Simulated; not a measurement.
# ThSb (rocksalt): equation of state and elastic constants

How stiff is ThSb (rocksalt)? Energies and pressures are computed at volumes on both sides of the relaxed cell and fitted, then the elastic tensor.

Method: DFT r²SCAN, scalar-relativistic, plane waves, PAW.

### Step 1. Starting point

The structure is cubic, space group Fm-3m (No. 225). The conventional cell has a = 6.375 Å, b = 6.375 Å, c = 6.375 Å, α = 90.00°, β = 90.00°, γ = 90.00°. Around Th (site symmetry m-3m) lie 6 Sb at 3.19 Å. Sb (site symmetry m-3m) is surrounded by 6 Th at 3.19 Å.

Coordinates:

```cif
data_structure
_symmetry_space_group_name_H-M 'P 1'
_symmetry_Int_Tables_number 1
_cell_length_a 4.5077
_cell_length_b 4.5077
_cell_length_c 4.5077
_cell_angle_alpha 60.000
_cell_angle_beta 60.000
_cell_angle_gamma 60.000
_cell_volume 64.77
loop_
_atom_site_label
_atom_site_type_symbol
_atom_site_fract_x
_atom_site_fract_y
_atom_site_fract_z
_atom_site_occupancy
Th1 Th 0.50000 0.50000 0.50000 1
Sb1 Sb 0.00000 0.00000 0.00000 1
```

An earlier run at r²SCAN left this cell at 32.384 Å³/atom and 0.00 GPa (10×10×10 mesh).

Volume factors to run: 0.980, 1.020, 0.960, 1.040, 1.070.

### Step 2. Volume × 0.980

The input, input.yaml:

```yaml
crystal:
  lattice:
    - [0.0, 3.1660576604, 3.1660576604]
    - [3.1660576604, 0.0, 3.1660576604]
    - [3.1660576604, 3.1660576604, 0.0]
  atoms:
    - { symbol: Th, position: [0.5, 0.5, 0.5] }
    - { symbol: Sb, position: [0.0, 0.0, 0.0] }
basis:
  ecutwfc: 500
  ecutrho_ratio: 4
kpoints:
  mp_grid: { grid: [10, 10, 10] }
hamiltonian:
  xc: r2scan
scf:
  occupations: { method: gaussian, width: 0.05 }
output:
  forces: true
  stress: true
  eigenvalues: true
```

On the command line:

```sh
dft run input.yaml --threads 2 --pin off --max-ram 2662MiB --backend cpu --events-out ev --progress --plain --runs-dir out
```

Output, cut to the lines that bear on the results:

```text
Warning: RAYON_NUM_THREADS=2 ignored (pool sized by the plan → 2); use --threads N
[...]
Pseudopotentials: kind: paw
Pseudopotential: Th, paw, valence charge 12, recommended cutoff 500 eV (meta_gga), Th.paw
Pseudopotential: Sb, paw, valence charge 15, recommended cutoff 500 eV (meta_gga), Sb.paw
Functional definition: r2SCAN
[...]
Crystal: 2 atoms, lattice volume = 63.473 Å³
Basis set: ecut = 500 eV, 1639 PW (Γ), exchange–correlation on 144×144×144 points (64 copies of the dense FFT grid, shifted against one another)
Bands: 18, of which v1, the nominal top of the filled ones, is band 14 counted from 1 (13 counted from 0)
Symmetry: 48 space group operations
Space group: Fm-3m (ITA 225), of the structure as read, at distance tolerance 4.0e-5 Å
k-points: 47 of 1000
[...]
SCF iter   1: F=—  HF=-19745.838279 eV  |F-HF|=—  |Δ(HF+E_count)|=         —  Δρ=7.91e-3  dr2=7.86e-2  dr2_τ=8.11e-3  ethr=1.77e-3  ⟨swp⟩=5.8  Hψ=3909  notcnv=0
[...]
SCF iter   7: F=-19745.864976 eV  HF=-19745.864976 eV  |F-HF|=6.13e-8  |Δ(HF+E_count)|=   2.65e-7  Δρ=6.89e-6  dr2=4.99e-8  dr2_τ=6.32e-10  ethr=3.70e-10  ⟨swp⟩=7.3  Hψ=4164  notcnv=0
[...]
SCF converged after 7 iterations
Free energy (F): -19745.864976 eV
[...]
E sigma→0 (E₀):  -19745.864109 eV
Entropy (-TS):   -0.001732 eV (-0.866 meV/atom)
Fermi energy:    13.139301 eV
[...]
--- Forces (eV/Å), atoms counted from 1 ---
  atom   1  Th     0.00000000     0.00000000     0.00000000
  atom   2  Sb    -0.00000000     0.00000000    -0.00000000
[...]
--- Stress (GPa, compression-positive) ---
        1.758621       0.000000      -0.000000
        0.000000       1.758621       0.000000
       -0.000000       0.000000       1.758621
  P = ⅓ Tr σ = 1.7586 GPa (17.586 kbar)
--- Band table (eV; the first three rows and the last of 47) ---
  k-point 0: bands = ["-28.4053", "-16.4232", "-16.4232", "-16.3728", "-16.3728", "-16.3728", "-5.8275", "-5.8275", "-5.8275", "2.0460", "11.6519", "11.6519", "11.6519", "13.0926", "13.0926", "13.0926", "13.9247", "13.9247"]
[...]
```

It took 2.2 s on 2 threads of an x86-64 CPU, shared host; peak memory 0.66 GiB.

In short: volume 31.736 Å³/atom, pressure 1.76 GPa, metallic.

### Step 3. Volume × 1.020

Changes to input.yaml since step 2:

```diff
@@ -2,5 +2,5 @@
   lattice:
-    - [0.0, 3.1660576604, 3.1660576604]
-    - [3.1660576604, 0.0, 3.1660576604]
-    - [3.1660576604, 3.1660576604, 0.0]
+    - [0.0, 3.2085601503, 3.2085601503]
+    - [3.2085601503, 0.0, 3.2085601503]
+    - [3.2085601503, 3.2085601503, 0.0]
   atoms:
```

On the command line:

```sh
dft run input.yaml --threads 2 --pin off --max-ram 2662MiB --backend cpu --events-out ev --progress --plain --runs-dir out
```

Output, cut to the lines that bear on the results:

```text
Warning: RAYON_NUM_THREADS=2 ignored (pool sized by the plan → 2); use --threads N
[...]
[... 4 set-up lines as earlier in the session ...]
[...]
Crystal: 2 atoms, lattice volume = 66.063 Å³
Basis set: ecut = 500 eV, 1687 PW (Γ), exchange–correlation on 144×144×144 points (64 copies of the dense FFT grid, shifted against one another)
Bands: 18, of which v1, the nominal top of the filled ones, is band 14 counted from 1 (13 counted from 0)
[... 2 set-up lines as earlier in the session ...]
k-points: 47 of 1000
[...]
SCF iter   1: F=—  HF=-19745.848401 eV  |F-HF|=—  |Δ(HF+E_count)|=         —  Δρ=8.01e-3  dr2=8.52e-2  dr2_τ=7.71e-3  ethr=1.77e-3  ⟨swp⟩=5.8  Hψ=3899  notcnv=0
[...]
SCF iter   7: F=-19745.865451 eV  HF=-19745.865451 eV  |F-HF|=5.28e-8  |Δ(HF+E_count)|=   2.36e-7  Δρ=6.46e-6  dr2=4.58e-8  dr2_τ=5.69e-10  ethr=3.70e-10  ⟨swp⟩=7.3  Hψ=4159  notcnv=0
[...]
SCF converged after 7 iterations
Free energy (F): -19745.865451 eV
[...]
E sigma→0 (E₀):  -19745.864440 eV
Entropy (-TS):   -0.002023 eV (-1.012 meV/atom)
Fermi energy:    12.565420 eV
[...]
--- Forces (eV/Å), atoms counted from 1 ---
  atom   1  Th     0.00000000    -0.00000000     0.00000000
  atom   2  Sb    -0.00000000     0.00000000     0.00000000
[...]
--- Stress (GPa, compression-positive) ---
       -1.580741      -0.000000      -0.000000
       -0.000000      -1.580741      -0.000000
       -0.000000       0.000000      -1.580741
  P = ⅓ Tr σ = -1.5807 GPa (-15.807 kbar)
--- Band table (eV; the first three rows and the last of 47) ---
  k-point 0: bands = ["-29.1317", "-16.9938", "-16.9938", "-16.9483", "-16.9483", "-16.9483", "-6.5313", "-6.5313", "-6.5313", "1.6008", "11.0717", "11.0717", "11.0717", "12.5281", "12.5281", "12.5281", "13.2905", "13.2905"]
[...]
```

Run time: 2.4 s. Hardware: 2 threads of an x86-64 CPU, shared host; peak memory 0.66 GiB.

Read off: volume 33.032 Å³/atom, pressure -1.58 GPa, a metal on this mesh.

### Step 4. Volume × 0.960

Changes to input.yaml since step 3:

```diff
@@ -2,5 +2,5 @@
   lattice:
-    - [0.0, 3.2085601503, 3.2085601503]
-    - [3.2085601503, 0.0, 3.2085601503]
-    - [3.2085601503, 3.2085601503, 0.0]
+    - [0.0, 3.1443716533, 3.1443716533]
+    - [3.1443716533, 0.0, 3.1443716533]
+    - [3.1443716533, 3.1443716533, 0.0]
   atoms:
```

On the command line:

```sh
dft run input.yaml --threads 2 --pin off --max-ram 2662MiB --backend cpu --events-out ev --progress --plain --runs-dir out
```

Output, cut to the lines that bear on the results:

```text
Warning: RAYON_NUM_THREADS=2 ignored (pool sized by the plan → 2); use --threads N
[...]
[... 4 set-up lines as earlier in the session ...]
[...]
Crystal: 2 atoms, lattice volume = 62.177 Å³
Basis set: ecut = 500 eV, 1591 PW (Γ), exchange–correlation on 144×144×144 points (64 copies of the dense FFT grid, shifted against one another)
Bands: 18, of which v1, the nominal top of the filled ones, is band 14 counted from 1 (13 counted from 0)
[... 2 set-up lines as earlier in the session ...]
k-points: 47 of 1000
[...]
SCF iter   1: F=—  HF=-19745.811003 eV  |F-HF|=—  |Δ(HF+E_count)|=         —  Δρ=7.88e-3  dr2=7.57e-2  dr2_τ=8.40e-3  ethr=1.77e-3  ⟨swp⟩=5.9  Hψ=3921  notcnv=0
[...]
SCF iter   7: F=-19745.842995 eV  HF=-19745.842995 eV  |F-HF|=6.65e-8  |Δ(HF+E_count)|=   2.85e-7  Δρ=7.16e-6  dr2=5.22e-8  dr2_τ=6.40e-10  ethr=3.70e-10  ⟨swp⟩=7.3  Hψ=4161  notcnv=0
[...]
SCF converged after 7 iterations
Free energy (F): -19745.842995 eV
[...]
E sigma→0 (E₀):  -19745.842204 eV
Entropy (-TS):   -0.001582 eV (-0.791 meV/atom)
Fermi energy:    13.441747 eV
[...]
--- Forces (eV/Å), atoms counted from 1 ---
  atom   1  Th     0.00000000    -0.00000000     0.00000000
  atom   2  Sb    -0.00000000     0.00000000    -0.00000000
[...]
--- Stress (GPa, compression-positive) ---
        3.714947      -0.000000      -0.000000
       -0.000000       3.714947       0.000000
        0.000000      -0.000000       3.714947
  P = ⅓ Tr σ = 3.7149 GPa (37.149 kbar)
--- Band table (eV; the first three rows and the last of 47) ---
  k-point 0: bands = ["-28.0224", "-16.1227", "-16.1227", "-16.0696", "-16.0696", "-16.0696", "-5.4567", "-5.4567", "-5.4567", "2.2831", "11.9595", "11.9595", "11.9595", "13.3906", "13.3906", "13.3906", "14.2606", "14.2607"]
[...]
```

It took 2.5 s on 2 threads of an x86-64 CPU, shared host; peak memory 0.65 GiB.

This gives: volume 31.089 Å³/atom, pressure 3.71 GPa, no gap.

### Step 5. Scaling the volume by 1.040

Changes to input.yaml since step 4:

```diff
@@ -2,5 +2,5 @@
   lattice:
-    - [0.0, 3.1443716533, 3.1443716533]
-    - [3.1443716533, 0.0, 3.1443716533]
-    - [3.1443716533, 3.1443716533, 0.0]
+    - [0.0, 3.2293955403, 3.2293955403]
+    - [3.2293955403, 0.0, 3.2293955403]
+    - [3.2293955403, 3.2293955403, 0.0]
   atoms:
@@ -21 +21,5 @@
   eigenvalues: true
+  write_density: true
+  write_potential: true
+  elf: true
+  volumetric_format: npy
```

On the command line:

```sh
dft run input.yaml --threads 2 --pin off --max-ram 2662MiB --backend cpu --events-out ev --progress --plain --runs-dir out
```

Output, cut to the lines that bear on the results:

```text
Warning: RAYON_NUM_THREADS=2 ignored (pool sized by the plan → 2); use --threads N
[...]
[... 4 set-up lines as earlier in the session ...]
[...]
Crystal: 2 atoms, lattice volume = 67.359 Å³
Basis set: ecut = 500 eV, 1687 PW (Γ), exchange–correlation on 144×144×144 points (64 copies of the dense FFT grid, shifted against one another)
Bands: 18, of which v1, the nominal top of the filled ones, is band 14 counted from 1 (13 counted from 0)
[... 1 set-up line as earlier in the session ...]
Space group: Fm-3m (ITA 225), of the structure as read, at distance tolerance 4.1e-5 Å
k-points: 47 of 1000
[...]
SCF iter   1: F=—  HF=-19745.834456 eV  |F-HF|=—  |Δ(HF+E_count)|=         —  Δρ=8.08e-3  dr2=8.96e-2  dr2_τ=7.59e-3  ethr=1.77e-3  ⟨swp⟩=5.7  Hψ=3836  notcnv=0
[...]
SCF iter   7: F=-19745.846830 eV  HF=-19745.846830 eV  |F-HF|=4.96e-8  |Δ(HF+E_count)|=   2.28e-7  Δρ=6.32e-6  dr2=4.54e-8  dr2_τ=5.33e-10  ethr=3.70e-10  ⟨swp⟩=12.3  Hψ=6635  notcnv=0
[...]
SCF converged after 7 iterations
Free energy (F): -19745.846830 eV
[...]
E sigma→0 (E₀):  -19745.845751 eV
Entropy (-TS):   -0.002158 eV (-1.079 meV/atom)
Fermi energy:    12.293001 eV
[...]
--- Forces (eV/Å), atoms counted from 1 ---
  atom   1  Th     0.00000000    -0.00000000     0.00000000
  atom   2  Sb    -0.00000000     0.00000000     0.00000000
[...]
--- Stress (GPa, compression-positive) ---
       -3.001367       0.000000       0.000000
        0.000000      -3.001367      -0.000000
       -0.000000       0.000000      -3.001367
  P = ⅓ Tr σ = -3.0014 GPa (-30.014 kbar)
--- Band table (eV; the first three rows and the last of 47) ---
  k-point 0: bands = ["-29.4764", "-17.2649", "-17.2649", "-17.2216", "-17.2216", "-17.2216", "-6.8655", "-6.8655", "-6.8655", "1.3913", "10.7977", "10.7977", "10.7977", "12.2606", "12.2606", "12.2606", "12.9908", "12.9908"]
[...]
```

Run time: 2.9 s. Hardware: 2 threads of an x86-64 CPU, shared host; peak memory 0.65 GiB.

Result: volume 33.679 Å³/atom, pressure -3.00 GPa, metallic.

Axes a, b and c in the maps are those of this run's conventional cell (a, b, c = 6.459, 6.459, 6.459 Å).

Density in a lattice plane of the grid's cell (edges 6.46 and 6.46 Å, at 0.000 of the third edge), which holds Th and Sb.

Ten even steps from '0' (0.07 e/Å³) to '9' (23.23 e/Å³):
```
531000000000000000000013
100000000000000000000000
000000000000000000000000
000000000000000000000000
000000000000000000000000
000000000000000000000000
000000000000000000000000
000000000000100000000000
000000000013531000000000
000000000026962000000000
000000000013531000000000
000000000000100000000000
000000000000000000000000
000000000000000000000000
000000000000000000000000
000000000000000000000000
000000000000000000000000
100000000000000000000000
531000000000000000000013
962000000000000000000026
```
Columns run along the first of these edges and rows up along the second, over one cell in 24 and 20 even steps from the bottom left corner. Atoms in the plane (fractional): Th at (0.00, 0.50), Th at (0.50, 0.00), Sb at (0.00, 0.00), Sb at (0.50, 0.50).

ELF in the same plane.

Ten even steps from '0' (0.00) to '9' (0.81):
```
001466337983138973366410
223576324899899842367532
455776312478987421367755
667764211124442111246776
433332223333433332223333
442111246776667764211124
987421367755455776312478
899842367532223576324899
138973366410001466337983
005973465310001356437950
138973366410001466337983
899842367532223576324899
987421367755455776312478
442111246776667764211124
433332223333433332223333
667764211124442111246776
455776312478987421367755
223576324899899842367532
001466337983138973366410
001356437950005973465310
```
Columns run along the first of these edges and rows up along the second, over one cell in 24 and 20 even steps from the bottom left corner. Atoms in the plane (fractional): Th at (0.00, 0.50), Th at (0.50, 0.00), Sb at (0.00, 0.00), Sb at (0.50, 0.50).

Both are smooth fields of the valence electrons: close to the nuclei they are not physical.

Outside the cores ELF peaks at 0.65 beside Sb, off the lines to its neighbours, 1.4 Å from Sb.

### Step 6. Volume × 1.070

The input, input.yaml:

```yaml
crystal:
  lattice:
    - [0.0, 3.2601535395, 3.2601535395]
    - [3.2601535395, 0.0, 3.2601535395]
    - [3.2601535395, 3.2601535395, 0.0]
  atoms:
    - { symbol: Th, position: [0.5, 0.5, 0.5] }
    - { symbol: Sb, position: [0.0, 0.0, 0.0] }
basis:
  ecutwfc: 500
  ecutrho_ratio: 4
kpoints:
  mp_grid: { grid: [10, 10, 10] }
hamiltonian:
  xc: r2scan
scf:
  occupations: { method: gaussian, width: 0.05 }
output:
  forces: true
  stress: true
  eigenvalues: true
```

On the command line:

```sh
dft run input.yaml --threads 2 --pin off --max-ram 2662MiB --backend cpu --events-out ev --progress --plain --runs-dir out
```

Output, cut to the lines that bear on the results:

```text
Warning: RAYON_NUM_THREADS=2 ignored (pool sized by the plan → 2); use --threads N
[...]
[... 4 set-up lines as earlier in the session ...]
[...]
Crystal: 2 atoms, lattice volume = 69.302 Å³
Basis set: ecut = 500 eV, 1807 PW (Γ), exchange–correlation on 144×144×144 points (64 copies of the dense FFT grid, shifted against one another)
Bands: 18, of which v1, the nominal top of the filled ones, is band 14 counted from 1 (13 counted from 0)
[... 2 set-up lines as earlier in the session ...]
k-points: 47 of 1000
[...]
SCF iter   1: F=—  HF=-19745.792946 eV  |F-HF|=—  |Δ(HF+E_count)|=         —  Δρ=8.22e-3  dr2=9.75e-2  dr2_τ=7.51e-3  ethr=1.77e-3  ⟨swp⟩=5.6  Hψ=3836  notcnv=0
[...]
SCF iter   7: F=-19745.798816 eV  HF=-19745.798816 eV  |F-HF|=5.12e-8  |Δ(HF+E_count)|=   2.33e-7  Δρ=6.39e-6  dr2=4.79e-8  dr2_τ=4.87e-10  ethr=3.70e-10  ⟨swp⟩=7.5  Hψ=4160  notcnv=0
[...]
SCF converged after 7 iterations
Free energy (F): -19745.798816 eV
[...]
E sigma→0 (E₀):  -19745.797645 eV
Entropy (-TS):   -0.002343 eV (-1.172 meV/atom)
Fermi energy:    11.901214 eV
[...]
--- Forces (eV/Å), atoms counted from 1 ---
  atom   1  Th     0.00000000     0.00000000     0.00000000
  atom   2  Sb    -0.00000000     0.00000000     0.00000000
[...]
--- Stress (GPa, compression-positive) ---
       -4.866127       0.000000      -0.000000
        0.000000      -4.866127      -0.000000
        0.000000      -0.000000      -4.866127
  P = ⅓ Tr σ = -4.8661 GPa (-48.661 kbar)
--- Band table (eV; the first three rows and the last of 47) ---
  k-point 0: bands = ["-29.9719", "-17.6551", "-17.6551", "-17.6150", "-17.6150", "-17.6150", "-7.3465", "-7.3465", "-7.3465", "1.0919", "10.4052", "10.4052", "10.4052", "11.8762", "11.8762", "11.8762", "12.5613", "12.5613"]
[...]
```

Wall time 2.4 s (2 threads of an x86-64 CPU, shared host); peak memory 0.67 GiB.

Read off: volume 34.651 Å³/atom, pressure -4.87 GPa, no gap.

### Step 7. The fit

Energies have the smearing extrapolated to zero and count from the lowest point.

```
volume (Å³/atom)  energy (meV/atom)  pressure (GPa)  gap (eV)
          31.089              14.41            3.71     metal
          31.736               3.45            1.76     metal
          32.384               0.00            0.00     metal
          33.032               3.29           -1.58     metal
          33.679              12.63           -3.00     metal
          34.651              36.69           -4.87     metal
```

volume (Å³/atom), energy (meV/atom) and a bar:
```
    31.09       14.4 ############
    31.74        3.5 ###
    32.38        0.0 
    33.03        3.3 ###
    33.68       12.6 ##########
    34.65       36.7 ##############################
```

### Step 8. The elastic tensor from strained cells

Changes to input.yaml since step 6:

```diff
@@ -2,5 +2,5 @@
   lattice:
-    - [0.0, 3.2601535395, 3.2601535395]
-    - [3.2601535395, 0.0, 3.2601535395]
-    - [3.2601535395, 3.2601535395, 0.0]
+    - [0.0, 3.1874505908, 3.1874505908]
+    - [3.1874505908, 0.0, 3.1874505908]
+    - [3.1874505908, 3.1874505908, 0.0]
   atoms:
@@ -21 +21,4 @@
   eigenvalues: true
+elastic:
+  mode: relaxed_ion
+  stencil: two_point
```

On the command line:

```sh
dft run input.yaml --threads 2 --pin off --max-ram 2662MiB --backend cpu --events-out ev --progress --plain --runs-dir out
```

Output, cut to the lines that bear on the results:

```text
Warning: RAYON_NUM_THREADS=2 ignored (pool sized by the plan → 2); use --threads N
[...]
[... 4 set-up lines as earlier in the session ...]
[...]
Crystal: 2 atoms, lattice volume = 64.768 Å³
Basis set: ecut = 500 eV, 1639 PW (Γ), exchange–correlation on 144×144×144 points (64 copies of the dense FFT grid, shifted against one another)
Bands: 18, of which v1, the nominal top of the filled ones, is band 14 counted from 1 (13 counted from 0)
[... 2 set-up lines as earlier in the session ...]
k-points: 47 of 1000
[...]
  moduli (Voigt/Reuss/Hill, GPa): K = 83.33/83.33/83.33   G = 44.61/21.58/33.09   E = 87.67   ν = 0.325
  mechanically stable: yes (min eigenvalue of sym C = 14.32 GPa)
  strain η (Voigt 11):  stress-route row diagonal C_11 = 203.40 GPa, energy-path curvature d²(F+E_count+ΔE)/dδ²/Ω₀ = 203.38 GPa
         δ    σ_11 (GPa)             F (eV)   n_scf  n_hpsi   n_pw
    -2.000e-3      -0.4127      -19745.8717898      10   43038   1666   relax 0 steps, max|allowed force component| 5.52e-30 eV/Å
     2.000e-3       0.4009      -19745.8717953       7   36885   1676   relax 0 steps, max|allowed force component| 5.29e-29 eV/Å
  strain η (Voigt 23):  stress-route row diagonal C_44 = 14.32 GPa, energy-path curvature d²(F+E_count+ΔE)/dδ²/Ω₀ = 14.33 GPa
         δ    σ_23 (GPa)             F (eV)   n_scf  n_hpsi   n_pw
    -2.000e-3      -0.0286      -19745.8719457       9   74841   1676   relax 0 steps, max|allowed force component| 1.81e-29 eV/Å
     2.000e-3       0.0286      -19745.8719457       6   56548   1676   relax 0 steps, max|allowed force component| 9.07e-30 eV/Å
```

Wall time 29 s (2 threads of an x86-64 CPU, shared host); peak memory 0.81 GiB.

Read off: volume 32.384 Å³/atom, pressure 0.00 GPa, no gap.

The elastic tensor (GPa, Voigt order xx, yy, zz, yz, xz, xy, in the frame of the lattice vectors):

```
203.4  23.3  23.3   0.0   0.0   0.0
 23.3 203.4  23.3   0.0   0.0   0.0
 23.3  23.3 203.4   0.0   0.0   0.0
  0.0   0.0   0.0  14.3   0.0   0.0
  0.0   0.0   0.0   0.0  14.3   0.0
  0.0   0.0   0.0   0.0   0.0  14.3
```

```
modulus (GPa)  Voigt  Reuss  Hill
         bulk   83.3   83.3  83.3
        shear   44.6   21.6  33.1
```

Young's modulus along Cartesian directions: [100] 199, [010] 199, [001] 199, [110] 51, [101] 51, [011] 51, [111] 41 GPa.

### Step 9. Summary of results

```
          quantity            value
                V0   32.380 Å³/atom
                B0           83 GPa
               B0′              4.3
scatter of the fit   0.001 meV/atom
     C11, C12, C44  203, 23, 14 GPa
    K, G, E (Hill)   83, 33, 88 GPa
   Poisson's ratio             0.32
```

What this shows: A third-order Birch–Murnaghan fit puts the minimum at 32.38 Å³/atom with a bulk modulus of 83 GPa. One per cent of compression takes about 0.83 GPa. All eigenvalues of the tensor are positive, so the cell is mechanically stable. K/G = 2.52 lies over Pugh's 1.75, an empirical mark of ductile behaviour drawn from metals, and the universal anisotropy index of 5.35 is large. The bulk moduli from the tensor and from the fit agree within 1 %. These are values at 0 K without zero-point motion. Spin–orbit coupling is left out, though the cell holds Th; in elements this heavy it can shift levels and gaps by tenths of an eV.
